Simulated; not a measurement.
**Na3PaF8 under strain: Coordination and 23Na quadrupole coupling**

Cell: an entry of the Crystallography Open Database (COD), relaxed with PBE at fixed cell and then changed (xy engineering shear strain of -1 %).

```yaml
crystal:
  lattice:
    - [-2.76023, 2.76023, 5.48500]
    - [2.76023, -2.76023, 5.48500]
    - [2.73277, 2.73277, -5.48500]
  atoms:
    - { symbol: Na, position: [0.75000, 0.25000, 0.50000] }
    - { symbol: Na, position: [0.25000, 0.75000, 0.50000] }
    - { symbol: Na, position: [0.50000, 0.50000, 0.00000] }
    - { symbol: Pa, position: [0.00000, 0.00000, 0.00000] }
    - { symbol: F, position: [0.34995, 0.34995, 0.46612] }
    - { symbol: F, position: [0.34995, 0.88383, 0.00000] }
    - { symbol: F, position: [0.88383, 0.88383, 0.53388] }
    - { symbol: F, position: [0.88383, 0.34995, 0.00000] }
    - { symbol: F, position: [0.65005, 0.11617, 0.00000] }
    - { symbol: F, position: [0.65005, 0.65005, 0.53388] }
    - { symbol: F, position: [0.11617, 0.65005, 0.00000] }
    - { symbol: F, position: [0.11617, 0.11617, 0.46612] }
```

Atom numbers follow the list; atoms alike are taken as one site, whose name carries the number of the first.

Method: Kohn–Sham DFT, PBE, plane waves and PAW, scalar-relativistic, 420 eV cutoff, Γ-centred 6×6×6 k-points, Fermi–Dirac smearing 0.02 eV.

Q(23Na) = 104.0 mb.

Q: Order the Na environments from the weakest to the strongest quadrupole coupling.
A. Na3: 8 F at 2.43–2.45 Å
B. Na1: 8 F at 2.43–2.44 Å

A: B (0.311 MHz, η = 0.85), A (0.651 MHz, η = 0.17).

Like point charges on the first shell alone (each adding as 1/d³) would give the same order.

Cost: a run of the calculation behind this (12 atoms in its input) took 29 s of wall time on one thread of Intel Xeon Platinum 8488C (Sapphire Rapids). Launch command: `dft run input.yaml --threads 1 --pin off --max-ram 3072MiB --backend cpu --events-out ev --progress --plain --runs-dir out`. The host was shared with other jobs. The program was a development build.
